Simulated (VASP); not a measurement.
# Si49H20 in VASP: further runs, part 2 of 2

VASP 6.6.1. The steps go on from the part before.

### Step 3. Single point, optB86b-vdW

File INCAR:

```
SYSTEM = Si49H20
AGGAC = 0.0
ALGO = Fast
EDIFF = 1E-6
ENCUT = 400
GGA = MK
ISIF = 2
ISMEAR = 0
ISYM = 0
LASPH = .True.
LCHARG = .False.
LREAL = Auto
LUSE_VDW = .True.
LWAVE = .False.
NBANDS = 148
NELM = 60
PARAM1 = 0.1234
PARAM2 = 1.0
PREC = Accurate
SIGMA = 0.03
```

File KPOINTS:

```
k-points
0
Gamma
  1 1 1
  0 0 0
```

File POSCAR:

```
Si49H20
1.0
    7.6805938572      7.6805938572      0.0000000000
   -7.6805938572      7.6805938572      0.0000000000
    0.0000000000      0.0000000000     23.4276500000
Si H
49 20
Direct
    0.6866000000      0.3134000000      0.4095000000
    0.8149000000      0.6813000000      0.4096000000
    0.0514000000      0.9487000000      0.4294000000
    0.3187000000      0.1850000000      0.4097000000
    0.9638000000      0.5395000000      0.4383000000
    0.2077000000      0.7922000000      0.4269000000
    0.4605000000      0.0361000000      0.4383000000
    0.5408000000      0.4592000000      0.4395000000
    0.8757000000      0.3891000000      0.3773000000
    0.8847000000      0.8710000000      0.3761000000
    0.1291000000      0.1153000000      0.3760000000
    0.3889000000      0.3760000000      0.3779000000
    0.1140000000      0.6292000000      0.3767000000
    0.3708000000      0.8860000000      0.3768000000
    0.6108000000      0.1243000000      0.3773000000
    0.6240000000      0.6110000000      0.3778000000
    0.9995000000      0.2507000000      0.3241000000
    0.0029000000      0.7492000000      0.3120000000
    0.2509000000      0.9969000000      0.3120000000
    0.4995000000      0.2502000000      0.3124000000
    0.2496000000      0.5002000000      0.3249000000
    0.4998000000      0.7504000000      0.3249000000
    0.7493000000      0.0005000000      0.3241000000
    0.7497000000      0.5005000000      0.3124000000
    0.8735000000      0.1265000000      0.2645000000
    0.8764000000      0.6245000000      0.2568000000
    0.1242000000      0.8758000000      0.2556000000
    0.3755000000      0.1236000000      0.2569000000
    0.1269000000      0.3735000000      0.2646000000
    0.3737000000      0.6263000000      0.2650000000
    0.6264000000      0.8732000000      0.2646000000
    0.6232000000      0.3767000000      0.2565000000
    0.7510000000      0.2490000000      0.2025000000
    0.7489000000      0.7513000000      0.2025000000
    0.9962000000      0.0038000000      0.2025000000
    0.2487000000      0.2511000000      0.2025000000
    0.0035000000      0.4968000000      0.2028000000
    0.2519000000      0.7481000000      0.2022000000
    0.5032000000      0.9966000000      0.2028000000
    0.4960000000      0.5040000000      0.2026000000
    0.8750000000      0.3750000000      0.1455000000
    0.8750000000      0.8750000000      0.1455000000
    0.1250000000      0.1250000000      0.1455000000
    0.3750000000      0.3750000000      0.1455000000
    0.1250000000      0.6250000000      0.1455000000
    0.3750000000      0.8750000000      0.1455000000
    0.6250000000      0.1250000000      0.1455000000
    0.6250000000      0.6250000000      0.1455000000
    0.2715000000      0.7276000000      0.5174000000
    0.9516000000      0.2984000000      0.1067000000
    0.7984000000      0.4516000000      0.1067000000
    0.9516000000      0.7984000000      0.1067000000
    0.7984000000      0.9516000000      0.1067000000
    0.2016000000      0.0484000000      0.1067000000
    0.0484000000      0.2016000000      0.1067000000
    0.4516000000      0.2984000000      0.1067000000
    0.2984000000      0.4516000000      0.1067000000
    0.2016000000      0.5484000000      0.1067000000
    0.0484000000      0.7016000000      0.1067000000
    0.4516000000      0.7984000000      0.1067000000
    0.2984000000      0.9516000000      0.1067000000
    0.7016000000      0.0484000000      0.1067000000
    0.5484000000      0.2016000000      0.1067000000
    0.7016000000      0.5484000000      0.1067000000
    0.5484000000      0.7016000000      0.1067000000
    0.3285000000      0.8311000000      0.5502000000
    0.1675000000      0.6743000000      0.5511000000
    0.3669000000      0.6296000000      0.5076000000
    0.0143000000      0.9862000000      0.4886000000
```

Potentials or basis: VASP PAW PBE potentials, release 64 (Si, H).

Started as:

```sh
$ cat potpaw_PBE.64/Si/POTCAR potpaw_PBE.64/H/POTCAR > POTCAR
$ mpirun -np 8 vasp_gam > vasp.out
```

OUTCAR:

```text
SYSTEM = Si49H20
   EDIFF = 1E-6
   ENCUT = 400
   GGA = MK
   ISIF = 2
   ISMEAR = 0
   ISYM = 0
   LASPH = .True.
   LREAL = Auto
   NELM = 60
   PREC = Accurate

 ion  position               nearest neighbor table
   1  0.687  0.313  0.410-   9 2.34  15 2.34   8 2.35  24 3.13  20 3.13
   2  0.815  0.681  0.410-  10 2.33  16 2.33   5 2.33  24 3.09
   3  0.051  0.949  0.429-  69 1.50  10 2.36  11 2.36   6 2.40
   4  0.319  0.185  0.410-   7 2.33  11 2.33  12 2.33  20 3.09
   5  0.964  0.539  0.438-   2 2.33   9 2.37  13 2.39
   6  0.208  0.792  0.427-  49 2.34  13 2.36  14 2.36   3 2.40
   7  0.461  0.036  0.438-   4 2.33  15 2.37  14 2.38
   8  0.541  0.459  0.440-   1 2.35  12 2.37  16 2.37
   9  0.876  0.389  0.377-   1 2.34  17 2.37   5 2.37  24 2.38
  10  0.885  0.871  0.376-   2 2.33   3 2.36  23 2.37  18 2.38
  11  0.129  0.115  0.376-   4 2.33   3 2.36  17 2.37  19 2.38
  12  0.389  0.376  0.378-   4 2.33   8 2.37  21 2.38  20 2.38
  13  0.114  0.629  0.377-  18 2.34   6 2.36  21 2.37   5 2.39
  14  0.371  0.886  0.377-  19 2.33   6 2.36  22 2.37   7 2.38
  15  0.611  0.124  0.377-   1 2.34  23 2.37   7 2.37  20 2.38
  16  0.624  0.611  0.378-   2 2.33   8 2.37  22 2.38  24 2.38
  17  0.999  0.251  0.324-   9 2.37  11 2.37  29 2.37  25 2.38
  18  0.003  0.749  0.312-  27 2.32  26 2.32  13 2.34  10 2.38
  19  0.251  0.997  0.312-  27 2.32  28 2.32  14 2.33  11 2.38
  20  0.499  0.250  0.312-  28 2.32  32 2.33  15 2.38  12 2.38   4 3.09   1 3.13
  21  0.250  0.500  0.325-  13 2.37  12 2.38  30 2.38  29 2.38
  22  0.500  0.750  0.325-  14 2.37  16 2.38  30 2.38  31 2.38
  23  0.749  0.001  0.324-  15 2.37  10 2.37  31 2.37  25 2.38
  24  0.750  0.501  0.312-  26 2.32  32 2.33   9 2.38  16 2.38   2 3.09   1 3.13
  25  0.873  0.127  0.264-  17 2.38  23 2.38  33 2.38  35 2.38
  26  0.876  0.624  0.257-  18 2.32  24 2.32  37 2.33  34 2.33
  27  0.124  0.876  0.256-  19 2.32  18 2.32  38 2.33  35 2.33
  28  0.376  0.124  0.257-  19 2.32  20 2.32  39 2.33  36 2.33
  29  0.127  0.373  0.265-  36 2.37  17 2.37  21 2.38  37 2.38
  30  0.374  0.626  0.265-  21 2.38  22 2.38  38 2.38  40 2.38
[... 37 lines left out ...]
  68  0.367  0.630  0.508-  49 1.50
  69  0.014  0.986  0.489-   3 1.50

IMPORTANT INFORMATION: All symmetrisations will be switched off!
NOSYMM: (Re-)initialisation of all symmetry stuff for point group C_1.

----------------------------------------------------------------------------------------

[... 241 lines left out ...]
 NGX is ok and might be reduce to    70
   NGX = 35   NGY = 35   NGZ = 77

 number of electron     215.9999963 magnetization

 Free energy of the ion-electron system (eV)
  ---------------------------------------------------
  ext. energy  EPLUGINS =         0.00000000
  ---------------------------------------------------
  free energy    TOTEN  =      -261.40257727 eV

  energy without entropy =     -261.40257727  energy(sigma->0) =     -261.40257727

 E-fermi :  -1.0558     XC(G=0):  -4.5268

 val. band max:       -1.2033330975   @ k =   0.0000   0.0000   0.0000
 cond. band min:      -0.6885217974   @ k =   0.0000   0.0000   0.0000
 fundamental gap:      0.5148113001
 Fermi energy:        -1.0558113143

 k-point     1 :       0.0000    0.0000    0.0000
  band No.  band energies     occupation
      1     -12.6534      2.00000
      2     -11.8068      2.00000
      3     -11.7990      2.00000
      4     -11.7598      2.00000
      5     -11.3722      2.00000
      6     -11.3623      2.00000
[... 112 lines left out ...]
    119       0.9869      0.00000
    120       1.0173      0.00000
 [bands above 120 left out]

------------------------ aborting loop because EDIFF is reached ----------------------------------------

  FORCE on cell =-STRESS in cart. coord.  units (eV):
  Direction    XX          YY          ZZ          XY          YZ          ZX
  --------------------------------------------------------------------------------------
  -------------------------------------------------------------------------------------
  Total       23.3494141     12.0228552      4.1530762      0.0156757      0.0379707      0.0936028
  in kB       13.5343763      6.9689905      2.4073108      0.0090864      0.0220095      0.0542564
  external PRESSURE =       7.6368925 kB  Pullay stress =       0.0000000 kB

 VOLUME and BASIS-vectors are now :
 -----------------------------------------------------------------------------
  energy-cutoff  :      400.00
  volume of cell :     2764.07
      direct lattice vectors                 reciprocal lattice vectors
     7.680593857  7.680593857  0.000000000     0.065099133  0.065099133  0.000000000
    -7.680593857  7.680593857  0.000000000    -0.065099133  0.065099133  0.000000000
     0.000000000  0.000000000 23.427650000     0.000000000  0.000000000  0.042684606

 POSITION                                       TOTAL-FORCE (eV/Angst)
 -----------------------------------------------------------------------------------
      2.86640      7.68059      9.59362        -0.059257     -0.003061     -0.039752
      1.02613     11.49170      9.59597         0.063670     -0.002975     -0.037502
     -6.89180      7.68136     10.05983        -0.022495      0.003396      0.025149
      1.02690      3.86872      9.59831         0.053724      0.008960     -0.047349
      3.25888     11.54624     10.26834        -0.010887     -0.000557      0.077186
     -4.48931      7.67983     10.00126         0.009487     -0.006724      0.050355
[... 61 lines left out ...]
     -2.01769      7.65371     11.89188         0.015493     -0.002575      0.005345
     -7.46477      7.68443     11.44675        -0.020404     -0.002923      0.064672
 -----------------------------------------------------------------------------------
    total drift:                                0.003596     -0.001067     -0.041509

  FREE ENERGIE OF THE ION-ELECTRON SYSTEM (eV)
  ---------------------------------------------------
  free  energy   TOTEN  =      -261.4025772686 eV

  energy  without entropy=     -261.4025772686  energy(sigma->0) =     -261.40257727

Total vdW correction in eV:     39.1201927
```

It took 5.4 min on 8 MPI ranks of Intel Xeon Platinum 8488C (Sapphire Rapids), shared host; peak memory 0.84 GiB.

Results:

```
Free energy            : -261.4026 eV
Largest force          : 0.357 eV/Å
Band gap on the k mesh : 0.51 eV, direct
```

Forces in eV/Å, atoms in the order of the input:
```
Si  -0.059 -0.003 -0.040
Si   0.064 -0.003 -0.038
Si  -0.022  0.003  0.025
Si   0.054  0.009 -0.047
Si  -0.011 -0.001  0.077
Si   0.009 -0.007  0.050
Si  -0.010  0.011  0.089
Si   0.056  0.004  0.087
Si  -0.024 -0.033  0.053
Si  -0.002 -0.044  0.045
Si   0.005  0.039  0.054
Si   0.012 -0.037  0.041
Si  -0.002 -0.020  0.044
Si   0.015  0.008  0.033
Si  -0.013  0.037  0.053
Si  -0.002  0.032  0.055
Si   0.002 -0.002  0.007
Si  -0.023 -0.044  0.050
Si  -0.033  0.045  0.054
Si  -0.013 -0.005  0.134
Si   0.008  0.003  0.022
Si   0.000 -0.003  0.025
Si  -0.001  0.003  0.014
Si   0.010  0.011  0.113
Si  -0.009  0.000  0.001
Si  -0.003  0.008 -0.010
Si   0.006 -0.004 -0.024
Si  -0.004 -0.017 -0.039
Si  -0.008 -0.005 -0.015
Si  -0.010  0.000 -0.024
Si   0.008  0.005 -0.018
Si   0.010  0.006 -0.044
Si   0.003  0.000 -0.004
Si  -0.018 -0.010 -0.028
Si  -0.004  0.001 -0.027
Si  -0.002  0.008 -0.025
Si   0.013 -0.003 -0.005
Si   0.017 -0.001 -0.003
Si   0.007 -0.006 -0.004
Si  -0.004 -0.001 -0.006
Si   0.292  0.029 -0.090
Si  -0.324 -0.015 -0.144
Si  -0.324  0.015 -0.144
Si  -0.301 -0.008 -0.118
Si   0.326 -0.009 -0.145
Si   0.325  0.014 -0.142
Si   0.292 -0.024 -0.093
Si  -0.301  0.009 -0.118
Si  -0.001  0.025  0.042
H   -0.316 -0.020 -0.035
H    0.291  0.022  0.056
H   -0.291  0.031  0.059
H    0.321 -0.025 -0.042
H   -0.291 -0.031  0.059
H    0.321  0.025 -0.042
H   -0.291  0.026  0.056
H    0.327 -0.031 -0.033
H   -0.330  0.009 -0.046
H    0.293 -0.021  0.053
H   -0.329 -0.009 -0.045
H    0.294  0.020  0.053
H   -0.316  0.019 -0.035
H    0.291 -0.021  0.056
H   -0.291 -0.027  0.056
H    0.327  0.030 -0.033
H   -0.001  0.004  0.009
H   -0.007 -0.019  0.007
H    0.015 -0.003  0.005
H   -0.020 -0.003  0.065
```

Caveat: the PAW data sets were made with another functional, which shifts forces and pressure a little.

### Step 4. Single point, rev-vdW-DF2

Edit INCAR of step 3 so:

```diff
@@ -17,4 +17,5 @@
 PARAM1 = 0.1234
-PARAM2 = 1.0
+PARAM2 = 0.711357
 PREC = Accurate
 SIGMA = 0.03
+ZAB_VDW = -1.8867
```

KPOINTS is that of step 3.

POSCAR is that of step 3.

Started as:

```sh
$ cat potpaw_PBE.64/Si/POTCAR potpaw_PBE.64/H/POTCAR > POTCAR
$ mpirun -np 8 vasp_gam > vasp.out
```

Run time: 5.3 min. Hardware: 8 MPI ranks of Intel Xeon Platinum 8488C (Sapphire Rapids), shared host; peak memory 0.85 GiB.

The run converged. Its results:

* Free energy: -267.2566 eV
* Largest force: 0.367 eV/Å
* Band gap on the k mesh: 0.51 eV, direct

Forces on the atoms (eV/Å):
```
Si  -0.052 -0.003 -0.029
Si   0.054 -0.001 -0.029
Si  -0.035  0.003  0.042
Si   0.044  0.007 -0.039
Si  -0.012  0.001  0.074
Si   0.013 -0.007  0.050
Si  -0.012  0.010  0.086
Si   0.053  0.004  0.086
Si  -0.022 -0.037  0.053
Si  -0.001 -0.046  0.047
Si   0.006  0.041  0.056
Si   0.011 -0.043  0.042
Si   0.001 -0.016  0.044
Si   0.018  0.004  0.033
Si  -0.010  0.042  0.054
Si  -0.003  0.038  0.056
Si   0.002 -0.002  0.008
Si  -0.023 -0.042  0.043
Si  -0.033  0.043  0.047
Si  -0.012 -0.005  0.124
Si   0.008  0.003  0.023
Si  -0.001 -0.004  0.025
Si  -0.001  0.002  0.015
Si   0.010  0.011  0.104
Si  -0.010  0.000  0.003
Si  -0.004  0.008 -0.007
Si   0.009 -0.004 -0.020
Si  -0.005 -0.017 -0.036
Si  -0.008 -0.005 -0.014
Si  -0.011  0.000 -0.022
Si   0.009  0.006 -0.016
Si   0.012  0.006 -0.040
Si   0.001  0.000 -0.003
Si  -0.015 -0.010 -0.027
Si  -0.002  0.001 -0.026
Si   0.000  0.008 -0.024
Si   0.010 -0.003 -0.004
Si   0.014 -0.001 -0.002
Si   0.005 -0.007 -0.002
Si  -0.002 -0.001 -0.005
Si   0.292  0.028 -0.111
Si  -0.324 -0.016 -0.164
Si  -0.325  0.015 -0.164
Si  -0.301 -0.008 -0.138
Si   0.327 -0.008 -0.166
Si   0.326  0.013 -0.162
Si   0.292 -0.023 -0.114
Si  -0.301  0.009 -0.139
Si   0.001  0.025  0.057
H   -0.323 -0.020 -0.027
H    0.297  0.022  0.064
H   -0.298  0.031  0.067
H    0.327 -0.024 -0.034
H   -0.298 -0.031  0.067
H    0.327  0.025 -0.034
H   -0.297  0.026  0.064
H    0.334 -0.031 -0.025
H   -0.336  0.009 -0.037
H    0.300 -0.021  0.061
H   -0.336 -0.009 -0.037
H    0.300  0.020  0.060
H   -0.323  0.019 -0.026
H    0.297 -0.021  0.064
H   -0.298 -0.027  0.064
H    0.334  0.030 -0.025
H    0.002 -0.005  0.004
H   -0.003 -0.010  0.002
H    0.011 -0.002  0.007
H   -0.014 -0.003  0.051
```

Levels at points of the mesh, in eV from the valence-band top:
```csv
k point,band 106,band 107,band 108,band 109,band 110,band 111
"(0.00, 0.00, 0.00)",-0.28,-0.13,0.00,0.51,1.14,1.22
```

Caveat: the PAW data sets were made with another functional, which shifts forces and pressure a little.

### Step 5. Overview

```csv
level,gap on the mesh (eV),largest force (eV/Å)
PBE+D3(BJ),0.51,0.33
optB86b-vdW,0.51,0.36
rev-vdW-DF2,0.51,0.37
```

Alike in all rows: task single point; potentials or basis VASP PAW PBE potentials, release 64 (Si, H); no spin polarisation; cell as given; k mesh 1 × 1 × 1; cutoff (eV) 400; smearing gaussian 0.03 eV.

On the cell as given the gap runs from 0.51 eV (PBE+D3(BJ)) to 0.51 eV (optB86b-vdW).

Caveats: the PAW data sets were made with another functional, which shifts forces and pressure a little (some runs).

Total energies depend on the potentials used, so only differences within one code and one set of settings carry meaning.
